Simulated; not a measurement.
Y started on a Zn site and an O vacancy, 8.14 Å apart on the ideal sites in wurtzite ZnO, 95 atoms, charge +1

All numbers come from an electronic-structure code (PAW, plane waves, no spin–orbit coupling) at the single k point (¼, ¼, ¼) without its symmetry partners. The atoms were relaxed with PBEsol in a fixed cell; other functionals are single points on those atoms unless said otherwise. The valence top and gap of the host come from its small cell on a dense mesh, with the band extrema sought between the mesh points, lined up by the mean potential, PBEsol gap 0.70 eV, HSE06 gap 2.53 eV. The charge correction uses an assumed dielectric constant of 8.3.

Cell: a = 9.690 Å, b = 11.189 Å, c = 10.429 Å, α = 90.00°, β = 90.00°, γ = 90.00°.

Nearest atoms after relaxation, from the placed atom (for vacancies from the middle of the vacant sites): O at 2.12 Å, O at 2.12 Å, O at 2.13 Å, O at 2.15 Å, O at 3.02 Å, Zn at 3.25 Å, Zn at 3.26 Å, Zn at 3.26 Å.

Chemical potentials μ are those of reference phases of the elements at zero temperature by the same functional (the usual solids, diamond for C, grey Sn, and the molecules H2, N2, O2, F2, Cl2, Br2 and S8).

```
functional  E(defect) − E(host) − Σ nμ + q·E_VBM (eV)  monopole (eV)  alignment (eV)  formation energy at E_F = VBM (eV)  moment (μB)              wall time, shared host
    PBEsol                                      -1.66           0.24            0.01                               -1.41  0 (no spin)  5.1 s on NVIDIA GB200 (relaxation)
```

(1) Estimate the formation energy and moment that HSE06 gives on these atoms.

HSE06 one-electron levels near the gap (the ten most localised at most), from the host's valence top, not corrected for the charge's images:

```tsv
level (eV)	spin	filling	atoms sharing it	element of the atom with most weight
-0.28	both	2.00	64.8	spread
-0.16	both	2.00	66.0	spread
-0.08	both	2.00	63.1	spread
0.62	both	2.00	15.2	Zn
```

All elements are taken at their own reference at once; growth conditions shift these energies, within the limits that competing phases set.

One k point and a cell of this size can leave errors of several tenths of an eV in such numbers.

## Answers

(1) -2.26 eV at E_F = VBM (-2.52 eV before the monopole term 0.24 eV and the alignment 0.02 eV), moment 0 (no spin).
